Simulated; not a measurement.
HfC:

```
Hf C
1.0
    -1.39667    2.49718    1.84734
     1.39667   -2.49718    1.84734
     1.39667    2.49718   -1.84734
Hf C
1 1
Direct
  0.98471 0.98471 0.00000
  0.67945 0.17945 0.50000
```

The cell was built by a generator and needn't be a form met in nature.

A run of the program on this cell left the log below. Logs are shortened: lines on timing, memory, paths and dates and some standing lists are left out, and cuts for length are marked.

```text
Warning: RAYON_NUM_THREADS=2 ignored (pool sized by the plan → 2); use --threads N
Engine: dft, x86_64-unknown-linux-gnu
Pseudopotentials: kind: paw
Pseudopotential: Hf, paw, valence charge 26, recommended cutoff 420 eV (normal), Hf.paw
Pseudopotential: C, paw, valence charge 4, recommended cutoff 420 eV (normal), C.paw
Functional definition: PBE
  parameter kappa = 0.804
  parameter beta = 0.06672455060314922
  exchange = pbe_x(kappa = kappa, mu = beta*pi^2/3)
  correlation = pbe_c(beta = beta)
Crystal: 2 atoms, lattice volume = 25.772 Å³
Basis set: ecut = 420 eV, 515 PW (Γ), exchange–correlation on 48×48×48 points (8 copies of the dense FFT grid, shifted against one another)
Bands: 19, of which v1, the nominal top of the filled ones, is band 15 counted from 1 (14 counted from 0)
Symmetry: 4 space group operations
Space group: Imm2 (ITA 44), of the structure as read, at distance tolerance 3.0e-5 Å
k-points: 280 of 1728 (time reversal used)
Non-local potential: Hf, projectors of the file, l = 0: 3, l = 1: 2, l = 2: 2, l = 3: 3
Non-local potential: C, projectors of the file, l = 0: 2, l = 1: 2, l = 2: 1
PAW form: soft (Blöchl's): semilocal exchange-correlation on the pseudo side does not see the compensation charge
PAW one-centre angular grid: Hf, 590 points (default); XC on 64 Gauss nodes
PAW one-centre angular grid: C, 110 points (default); XC on 64 Gauss nodes
Initial density: superposition of atomic densities (neutral atoms: chi_scale 0, normalization atom), corrected by the library's trained network
Initial wavefunctions: pseudopotential atomic-orbital guess
Functional: x = pbe(κ = 0.804, μ = 0.2195149727645171), c = pbe(β = 0.06672455060314922)
SCF iter   1: F=—  HF=-15969.772542 eV  |F-HF|=—  |Δ(HF+E_count)|=         —  Δρ=1.03e-2  dr2=2.22e-2  ethr=1.77e-3  ⟨swp⟩=5.5  Hψ=23214  notcnv=0
preconditioner: auto → none  [insulator: Δε(μ)=0.450 eV  Ē_g=17.786 eV  σ=0.025 eV  W_gap=1.00  n_scr=10 (ndim 8)  ℏωp=38.7 eV  f_vac=0.000  D(μ)=0.00/eV (n_scr^D=0)  ε∞_Penn≈5.7]
SCF iter   2: F=—  HF=-15969.766896 eV  |F-HF|=—  |Δ(HF+E_count)|=   5.65e-3  Δρ=4.02e-3  dr2=2.56e-3  ethr=7.40e-5  ⟨swp⟩=2.0  Hψ=9772  notcnv=0
SCF iter   3: F=—  HF=-15969.766810 eV  |F-HF|=—  |Δ(HF+E_count)|=   8.68e-5  Δρ=6.59e-4  dr2=3.39e-5  ethr=8.53e-6  ⟨swp⟩=2.2  Hψ=9834  notcnv=0
SCF iter   4: F=—  HF=-15969.766858 eV  |F-HF|=—  |Δ(HF+E_count)|=   4.87e-5  Δρ=1.14e-4  dr2=2.13e-6  ethr=1.13e-7  ⟨swp⟩=2.0  Hψ=9266  notcnv=0
SCF iter   5: F=—  HF=-15969.766859 eV  |F-HF|=—  |Δ(HF+E_count)|=   4.80e-7  Δρ=3.41e-5  dr2=1.74e-7  ethr=7.11e-9  ⟨swp⟩=2.0  Hψ=9520  notcnv=0
SCF iter   6: F=-15969.766859 eV  HF=-15969.766859 eV  |F-HF|=2.09e-8  |Δ(HF+E_count)|=   3.02e-8  Δρ=9.66e-6  dr2=1.21e-8  ethr=3.33e-10  ⟨swp⟩=9.1  Hψ=41194  notcnv=0
SCF 1 converged in 6 iterations: F = -15969.766859 eV  dr2 = 1.21e-8
  Residual-converged pass: ⟨swp⟩=1.0  Hψ=6441  notcnv=0  max |occ|·‖R‖ = 7.0e-9 eV (tolerance 1.0e-8 eV)  dr2=1.21e-8  dr2_onsite=2.13e-8  max |Δocc| = 4.9e-38
  greatest PAW one-centre occupation: 0.998 electrons in one spin orbital (limit 2), on the Hf atom at site 0 (counted from 0), in its partial waves of l = 0
SCF converged after 6 iterations
Free energy (F): -15969.766859 eV
Harris-Foulkes:  -15969.766859 eV  (|F-HF|=2.09e-8)
Internal energy: -15969.766859 eV  (E = F + TS)
E sigma→0 (E₀):  -15969.766859 eV
Fermi energy:    19.841989 eV
--- Per-component energies (eV) ---
  E_band       = 97.074104
  E_kinetic    = 531.906992
  E_local      = -5358.166758  (includes V_loc(G=0)·N_el)
  E_nonlocal   = -1212.166735
  E_hartree    = 2532.178462
  E_xc         = -353.910284
  E_vxc        = -333.287784  (∫ρ·V_xc dr)
  E_paw        = -7032.267756  (= ΣΔE_a)
  E_vpaw       = 1404.425186  (= ΣTr[D̂ρ^β])
  E_aug_tail   = 0.000005  (compensation charges beyond the density's cutoff)
  E_ewald      = -5077.340785
  E_smearing   = -0.000000  (= −TS)
  E_closure    = 0.000000  (closes the sum)
  Σ components = -15969.766859   (vs F -15969.766859, Δ=0.00e0)
--- Forces (eV/Å), atoms counted from 1 ---
  atom   1  Hf     0.00000000     0.00000000    11.48437559
  atom   2  C      0.00000000     0.00000000   -11.48423765
  max |Σ_I F_I| component: 1.38e-4 eV/Å
--- Stress (GPa, compression-positive) ---
      167.103566       0.000000       0.000000
        0.000000     -23.746532       0.000000
        0.000000       0.000000      56.879470
  P = ⅓ Tr σ = 66.7455 GPa (667.455 kbar)
--- Band table (eV; the first three rows and the last of 280) ---
  k-point 0: bands = ["-41.4143", "-10.3132", "-10.0886", "-9.7850", "7.4984", "8.6686", "8.7217", "8.7381", "8.7875", "8.8161", "8.8735", "8.9351", "15.4690", "16.4917", "18.3544", "21.5897", "23.4701", "24.7292", "26.0093"]
  k-point 1: bands = ["-41.4055", "-10.3134", "-10.0933", "-9.9083", "7.6819", "8.6745", "8.7204", "8.7406", "8.7871", "8.8113", "8.8587", "8.9961", "15.6217", "16.5788", "18.1474", "21.4441", "22.6374", "25.0923", "26.2526"]
  k-point 2: bands = ["-41.3812", "-10.3702", "-10.1922", "-10.0890", "8.0926", "8.6893", "8.7187", "8.7485", "8.7826", "8.8017", "8.8235", "9.2492", "15.6659", "16.8901", "18.0146", "21.1444", "21.4573", "24.4721", "26.5632"]
  k-point 279: bands = ["-41.3795", "-10.5742", "-10.5477", "-9.8797", "8.3377", "8.7208", "8.7486", "8.7526", "8.7791", "8.7826", "8.8432", "9.9300", "14.5158", "16.3285", "18.8271", "22.8323", "25.2711", "26.3518", "26.5253"]
```

**Question.** Write the input and the command behind it.

**Answer.** Single point with PBE, no spin polarisation. The files as run (others can give the same):

input.yaml
```yaml
crystal:
  lattice:
    - [-1.39667323, 2.49718051, 1.84733673]
    - [1.39667323, -2.49718051, 1.84733673]
    - [1.39667323, 2.49718051, -1.84733673]
  atoms:
    - { symbol: Hf, position: [0.98471183, 0.98471183, 0.0] }
    - { symbol: C, position: [0.67945483, 0.17945483, 0.5] }
hamiltonian:
  xc: pbe
  pseudopotentials: { kind: paw }
kpoints:
  mp_grid: { grid: [12, 12, 12] }
scf:
  occupations: { method: gaussian, width: 0.025 }
output:
  forces: true
  stress: true
  eigenvalues: true
  write_density: true
  write_potential: true
  elf: true
  volumetric_format: npy
```

Potentials or basis: built-in PAW.
The run is started by
```bash
$ dft run input.yaml --threads 2 --pin off --max-ram 5632MiB --backend cpu --events-out ev --progress --plain --runs-dir out
```

Caveat: the pressure on the cell as given is tens of GPa; the pressure holds a Pulay correction of +0.4 GPa for the finite cutoff; spin-orbit coupling is left out, which moves the levels of the heavy elements; forces of over 1 eV/Å show positions far from the minimum, so gaps and moduli don't describe the material at rest.

The PBE single point behind this (2 atoms in its input) needed 9.9 s on 2 threads of Intel Xeon at 2.7 GHz, with a peak memory of 0.47 GiB. The host was shared, so the time is rough. The program was a development build.
